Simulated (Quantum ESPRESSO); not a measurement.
Here is a Quantum ESPRESSO 7.5 calculation.

pw.in

```
&CONTROL
  calculation = 'scf'
  prefix = 'pwscf'
  outdir = './tmp'
  pseudo_dir = './pseudo'
  tprnfor = .true.
  tstress = .true.
  disk_io = 'nowf'
/
&SYSTEM
  ibrav = 0
  nat = 3
  ntyp = 2
  ecutwfc = 70
  nbnd = 36
  input_dft = 'XC-000I-000I-109L-134L-000I-000I'
  occupations = 'smearing'
  smearing = 'gaussian'
  degauss = 0.00367493
  nspin = 2
  starting_magnetization(1) = 0.2
  starting_magnetization(2) = 0
/
&ELECTRONS
  conv_thr = 1.2d-07
  electron_maxstep = 100
  mixing_beta = 0.7
  mixing_ndim = 20
/
ATOMIC_SPECIES
Re   186.2070 75_Re_15_2.4_2.6_pbe_n_v1.0.upf
Se    78.9710 34_Se_16_1.9_2.1_pbe_n_v1.0.upf
CELL_PARAMETERS angstrom
   3.7207604200    0.0000000000    0.0000000000
  -1.8603802100    3.2222730500    0.0000000000
   0.0000000000    0.0000000000    6.0023587900
ATOMIC_POSITIONS crystal
Re     0.0000000000    0.0000000000    0.0000000000
Se     0.3333333333    0.6666666667    0.2520000000
Se     0.6666666667    0.3333333333    0.7480000000
K_POINTS automatic
6 6 3 0 0 0
HUBBARD {atomic}
U Re-5d 5.0
```

Potentials or basis: SPMS 1.0 PBE.

The run is started by

```sh
$ OMP_NUM_THREADS=1 mpirun -n 2 pw.x -nk 2 -in pw.in > pw.out
```

**Question.** Predict the net moment.

**Answer.** 3.00 μB per cell.

**Question.** Predict the site moments.

**Answer.** Re +2.39; Se -0.05 μB.

**Question.** Estimate the pressure.

**Answer.** 0.5 GPa.

Stress tensor (GPa, compression positive):
```
 1.59  0.00  0.00
 0.00  1.59  0.00
 0.00  0.00 -1.82
```

Caveat: the potentials were made for another functional, which shifts forces and pressure; this functional lacks dispersion, which binds the layers, so the pressure and a relaxed spacing across them are unreliable. The state reached can hang on the start; a lower one may exist.

The PW91+U single point behind this (3 atoms in its input) needed 41 s on 2 MPI ranks of Arm Neoverse V2. The host was shared, so the time is rough.
